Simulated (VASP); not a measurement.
Runs of VASP 6.6.1 on Ni5C2. The cell holds a slab with vacuum, 7 atoms: a = 2.492 Å, b = 2.492 Å, c = 23.186 Å, α = 90.00°, β = 90.00°, γ = 120.00°. The cell was built by a generator and needn't be a form met in nature.

```csv
level,gap on the mesh (eV),moment (μB),largest force (eV/Å)
vdW-DF,none,(a),0.49
rev-vdW-DF2,none,2.89,0.43
optB88-vdW,none,2.79,0.49
optB86b-vdW,none,(b),0.43
vdW-DF2,none,2.67,0.63
```

Alike in all rows: task single point; potentials or basis VASP PAW PBE potentials, release 64 (Ni, C); spin collinear, ferromagnetic start; cell as given; k mesh 12 × 12 × 1; cutoff (eV) 520; smearing fermi-dirac 0.05 eV.

Task: Fill in the values left out.

Result: (a) 2.84; (b) 2.92.

Caveats: the PAW data sets were made with another functional, which shifts forces and pressure a little.

A k mesh can miss the band edges.

A gap of «none» marks a metal or a gap under the smearing width.

Not every run made on this cell is shown here.

Run times: 5 timed runs behind this (inputs of 7 atoms) needed 9.7 to 14 min of wall time each (median 11 min), on one MPI rank of Intel Xeon 6975P-C (Granite Rapids). The hosts were shared with other jobs.
